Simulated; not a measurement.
Computed with DFT PBE, scalar-relativistic, plane waves, PAW. All cells share a 420 eV cutoff and Γ-centred k meshes spaced at most about 0.3 Å⁻¹ (2π included). No spin polarisation in the final relaxations.

Temperature and zero-point effects are left out. All come from trial cells, and lower structures may exist.

Task: Which of these relaxed structures of LiF is the lowest in energy?
1.

```xyz
6
Lattice="3.9429 0.0000 0.0000 0.0000 3.9429 0.0000 0.0000 0.0000 3.9429" Properties=species:S:1:pos:R:3 pbc="T T T"
Li    0.0000    1.9714    0.0000
Li    0.0000    0.0000    1.9714
Li    1.9714    0.0000    0.0000
F     1.9714    0.0000    1.9714
F     1.9714    1.9714    0.0000
F     0.0000    1.9714    1.9714
```

2.

```xyz
16
Lattice="5.3943 0.0000 0.0000 0.0000 5.3943 0.0000 0.0000 0.0000 5.3943" Properties=species:S:1:pos:R:3 pbc="T T T"
Li    4.5548    4.5548    4.5548
Li    3.5366    0.8394    1.8577
Li    1.8577    3.5366    0.8394
Li    0.8394    1.8577    3.5366
Li    1.8577    4.5548    3.5366
Li    3.5366    1.8577    4.5548
Li    4.5548    3.5366    1.8577
Li    0.8394    0.8394    0.8394
F     3.5042    3.5042    3.5042
F     1.8901    1.8901    1.8901
F     0.8071    3.5042    4.5872
F     4.5872    0.8071    3.5042
F     3.5042    4.5872    0.8071
F     4.5872    1.8901    0.8071
F     0.8071    4.5872    1.8901
F     1.8901    0.8071    4.5872
```

3.

```xyz
4
Lattice="-1.8406 1.8406 5.0689 1.8406 -1.8406 5.0689 1.8406 1.8406 -5.0689" Properties=species:S:1:pos:R:3 pbc="T T T"
Li    0.0000    1.8406    2.5344
Li    1.8406    0.0000    2.5344
F     0.0000    0.0000    2.9937
F     0.0000    0.0000    7.1441
```

Result: 2. It has space group Pa-3 (No. 205); the next, 3, with space group I4/mmm (No. 139), lies 24 meV/atom higher. Counting F atoms around Li (those within 1.25 times the shortest such distance or 1.15 times the sum of covalent radii), the lowest and the next both have Li 4.

No dispersion correction is applied, so the spacing and binding between layers, chains or molecules are poorly described (I4/mmm), and this can change margins and order among such cells. With atoms moved at random, Pa-3 came back. Other cells relaxed within their symmetry can be saddle points. The part of the Crystallography Open Database at hand lists LiF in space group No. 225, which no cell shown has. Some candidate types were left out of the draw beforehand, so a known form may be missing.

Time and hardware: 3 of the runs behind this (PBE cell relaxation; inputs of 4 to 16 atoms) took 2.1 to 19 s of wall time each, on one thread of various Arm Neoverse and Intel Xeon processors. Launch command of the longest: `dft run input.yaml --threads 1 --pin off --max-ram 2560MiB --backend cpu --events-out ev --progress --plain --runs-dir out`. The hosts were shared with other jobs. The program was a development build.
